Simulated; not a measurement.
**Cd6Te: a bulk modulus from differences**

The cell was found from a proposed guess, not taken from experiment.

Theory: DFT PBE, scalar-relativistic, plane waves, PAW. The final run on the 7-atom cell used 420 eV, a Γ-centred 8×8×4 mesh, 0.10 eV smearing and no spin polarisation.

```
CELL_PARAMETERS angstrom
4.50136 0.00000 0.00000
0.00000 4.50136 0.00000
0.00000 0.00000 8.94107
ATOMIC_POSITIONS crystal
Cd 0.00000 0.50000 0.74804
Cd 0.00000 0.00000 0.50000
Cd 0.50000 0.00000 0.74804
Cd 0.00000 0.50000 0.25196
Cd 0.50000 0.50000 0.50000
Cd 0.50000 0.00000 0.25196
Te 0.00000 0.00000 0.00000
```

The cell was set to several volumes, with shape and atoms relaxed at each where symmetry leaves them free. Pressure is positive in compression, and energies count from the lowest row. No row has a gap on its mesh.

```csv
row,V (Å³/atom),P (GPa),ΔE (meV/atom)
1,22.775,6.92,58.2
2,23.552,4.65,30.3
3,24.328,?,?
4,25.104,1.27,2.9
5,25.881,-0.01,0.0
6,26.657,-1.06,2.7
7,27.434,-1.88,9.9
8,28.469,-2.75,25.1
```

Question: Find B = −V·ΔP/ΔV from rows 4 and 6 and from rows 1 and 2, and from the two its slope B′ and its value B0 at zero pressure.

Answer: Rows 4 and 6 give −(25.104 + 26.657)/2 × (-1.06 − (1.27))/(26.657 − 25.104) = 38.8 GPa at a mean pressure of 0.10 GPa. Rows 1 and 2 give −(22.775 + 23.552)/2 × (4.65 − (6.92))/(23.552 − 22.775) = 67.7 GPa at a mean pressure of 5.79 GPa. So B′ = (67.7 − 38.8)/(5.79 − (0.10)) = 5.08 and B0 = 38.8 − 5.08 × (0.10) = 38.3 GPa. A third-order Birch–Murnaghan fit to all the energies gives B0 = 38.0 GPa and B′ = 5.6.

Question: Estimate the pressure and energy of row 3.

Answer: From row 5, V0 = 25.881 × (1 + (-0.01)/38.3) = 25.874 Å³/atom. Murnaghan's form P = (B0/B′)·[(V0/V)^B′ − 1] gives (38.3/5.08) × [(25.874/24.328)^5.08 − 1] = 2.77 GPa; the computed pressure is 2.78 GPa, so the estimate is off by -0.01 GPa. The work of compression from row 4, with the mean of the two pressures, gives ΔE = 2.9 + (2.77 + 1.27)/2 × (25.104 − 24.328)/160.2 × 1000 = 12.7 meV/atom (1 eV/Å³ = 160.2 GPa); the computed value is 12.5 meV/atom.

These runs have no spin–orbit coupling, which can matter for Te. All volumes keep the k mesh of the relaxed cell. Symmetry constrained the relaxation, so the result can be a saddle point.

Wall-clock times with 7 atoms in the input, where recorded: PBE fixed-volume relaxation (7 runs), 64 s to 2.9 min each; PBE cell relaxation (2 runs), 41 s to 3.1 min each. They ran on one thread of Intel Xeon Platinum 8175M (Skylake/Cascade Lake). Launch command: `dft run input.yaml --threads 1 --pin off --max-ram 2560MiB --backend cpu --events-out ev --progress --plain --runs-dir out`. The times give a sense of scale, and aren't a controlled comparison. The hosts were shared, so the times are rough. The program was a development build.
